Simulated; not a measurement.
**Energy, volume and coordination in Al2BAs2**

These are results of DFT PBE, scalar-relativistic, plane waves, PAW, not measurements. All cells share a 420 eV cutoff and Γ-centred k meshes spaced at most about 0.3 Å⁻¹ (about 0.25 or finer for metals, 2π included). No spin polarisation.

Temperature and zero-point effects are left out. Rows are sorted by volume; energies count from the lowest form computed. Coordination counts As or B atoms around Al (for each partner element, those within 1.25 times its shortest distance or 1.15 times the sum of covalent radii, where it is the nearest in units of that sum or under 1.3; a plus sign parts groups by distance over the sum of covalent radii). The table shows 6 of 7 forms computed.

```
row                   form    source  atoms  coordination  V (Å³/atom)  gap on mesh (eV)  ΔE (meV/atom)
  1                  P-3m1  invented      5          Al 6         17.3                 0              0
  2                   P4mm  invented      5        Al 3+1         17.6                 0              ?
  3                 P4/mmm  invented      5          Al 2         18.1                 0            420
  4                 I4/mmm  invented      5          Al 5         18.5                 0            414
  5  ThCr2Si2 type, I4/mmm  invented      5          Al 4         19.4                 0            545
  6  ThCr2Si2 type, I4/mmm  invented      5          Al 4         19.9                 0            692
```

The cell of row 2:

```cif
data_structure
_symmetry_space_group_name_H-M 'P 1'
_symmetry_Int_Tables_number 1
_cell_length_a 3.9757
_cell_length_b 3.9757
_cell_length_c 5.5713
_cell_angle_alpha 90.000
_cell_angle_beta 90.000
_cell_angle_gamma 90.000
_cell_volume 88.06
loop_
_atom_site_label
_atom_site_type_symbol
_atom_site_fract_x
_atom_site_fract_y
_atom_site_fract_z
_atom_site_occupancy
Al1 Al 0.50000 0.00000 0.11642 1
Al2 Al 0.00000 0.50000 0.11642 1
B1 B 0.50000 0.50000 0.25234 1
As1 As 0.50000 0.00000 0.65429 1
As2 As 0.00000 0.50000 0.65429 1
```

**Question.** Estimate the missing energy, and say where the row ranks.

**Answer.** 146 meV/atom, which puts it above row 1 and below row 4. Counting As or B atoms around Al, row 2 has Al 3+1 and the lowest form (row 1) has Al 6.

An observed structure of this formula, if there is one, may be missing.

No dispersion correction is applied, so the spacing and binding between layers, chains or molecules are poorly described (P-3m1, I4/mmm at 19.4 Å³/atom), and this can change margins and order among such cells. In P-3m1, P4mm, I4/mmm at 18.5 Å³/atom, P4/mmm, I4/mmm at 19.4 Å³/atom and others an odd number of electrons in the primitive cell allows no gap without spin; a larger cell or a magnetic state could open one. Cells relaxed within their symmetry can be saddle points. Some candidate types were left out of the draw beforehand, so a known form may be missing.
